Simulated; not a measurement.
## Calculated ¹⁴N nuclear quadrupole resonance for TaNO at a changed volume

Cell: an entry of the Crystallography Open Database (COD), relaxed with PBE at fixed cell and then changed (volume scaled by 0.98, ions relaxed).

Space group P2_1/c (No. 14); a = 4.9565, b = 5.0161, c = 5.1651 Å, β = 99.80°.

```
site  Wyckoff  site symmetry       x       y       z
  Ta       4e              1  0.2942  0.0457  0.2156
   N       4e              1  0.4403  0.7560  0.4809
   O       4e              1  0.0626  0.3267  0.3453
```

One atom of each set is listed.

Method: Kohn–Sham DFT, PBE, plane waves and PAW, scalar-relativistic, 420 eV cutoff, Γ-centred 6×6×6 k-points, Fermi–Dirac smearing 0.02 eV.

¹⁴N: I = 1, Q = 20.44 mb (year-2017 value). Static lattice, zero field.

Q: At which frequencies do the ¹⁴N NQR lines lie?

A: For I = 1 the lines are ν± = (3/4)|C_Q|(1 ± η/3) and ν₀ = |C_Q|η/2.

```
site  atoms  V_zz (10²¹ V/m²)  C_Q (MHz)     η  line frequencies (MHz)
   N      4              1.09      0.541  0.59     0.160, 0.325, 0.485
```

Without spin–orbit coupling the gradients at and beside Ta can be off by some per cent, at some sites by more. At this changed cell the PBE pressure is 9 GPa.

The relaxation (4 steps) took 35 s of wall time (2.1 min of CPU time) and 0.95 GiB at its peak, on 4 threads of Intel Xeon Platinum 8259CL CPU @ 2.50GHz (Skylake/Cascade Lake) (x86_64; 16 cores open to the job, memory cap 8.0 GiB, no GPU), a shared host with a load of 0.7 a core.
